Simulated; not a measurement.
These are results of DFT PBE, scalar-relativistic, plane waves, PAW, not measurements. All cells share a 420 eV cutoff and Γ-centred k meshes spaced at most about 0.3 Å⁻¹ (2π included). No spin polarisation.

Temperature and zero-point effects are left out.

Compare these two cells of Al₂B₃As₅, each relaxed at this level.

1.

```
CELL_PARAMETERS angstrom
-1.80862 1.80862 13.30434
1.80862 -1.80862 13.30434
1.80862 1.80862 -13.30434
ATOMIC_POSITIONS crystal
Al 0.80879 0.80879 0.00000
Al 0.19121 0.19121 0.00000
B 0.41235 0.41235 0.00000
B 0.00000 0.00000 0.00000
B 0.58765 0.58765 0.00000
As 0.36880 0.86880 0.50000
As 0.95620 0.45620 0.50000
As 0.54380 0.04380 0.50000
As 0.13120 0.63120 0.50000
As 0.75000 0.25000 0.50000
```

2.

```
CELL_PARAMETERS angstrom
-1.80879 1.80879 13.35351
1.80879 -1.80879 13.35351
1.80879 1.80879 -13.35351
ATOMIC_POSITIONS crystal
Al 0.89674 0.89674 0.00000
Al 0.10326 0.10326 0.00000
B 0.70637 0.70637 0.00000
B 0.29363 0.29363 0.00000
B 0.50000 0.50000 0.00000
As 0.33704 0.83704 0.50000
As 0.95647 0.45647 0.50000
As 0.54353 0.04353 0.50000
As 0.16296 0.66296 0.50000
As 0.75000 0.25000 0.50000
```

Question: Which placement of the atoms is lower in energy, and by how much?

Answer: Cell 1 is lower, by 26 meV/atom. The two share one framework of sites and differ in which element sits where. Cell 1 has Al and B ordered on zinc blende sites, space group I-4m2 (No. 119), 17.4 Å³/atom and a gap of 0.51 eV on its mesh; cell 2 has Al and B ordered on zinc blende sites, space group I-4m2 (No. 119), 17.5 Å³/atom and a gap of 0.58 eV. Counting As atoms around Al and B (those within 1.25 times the shortest such distance or 1.15 times the sum of covalent radii, 1.27 where that leaves under three), cell 1 and cell 2 both have Al 4, B 4. In cell 1, around Al lie 4 As at 2.39–2.41 Å; around B on a site of symmetry 2mm lie 4 As at 2.15 Å; As on a site of symmetry 2mm has 2 B at 2.15 Å and 2 Al at 2.41 Å; 3 more sites not described. In cell 2, around Al lie 4 As at 2.41 Å; around B on a site of symmetry 2mm lie 4 As at 2.15 Å; around As on a site of symmetry 2mm lie 2 B at 2.15 Å and 2 Al at 2.41 Å; 3 more sites not described. Both come from invented guesses.

Kohn–Sham gaps at this level usually fall short of measured ones. Cells relaxed within their symmetry can be saddle points.
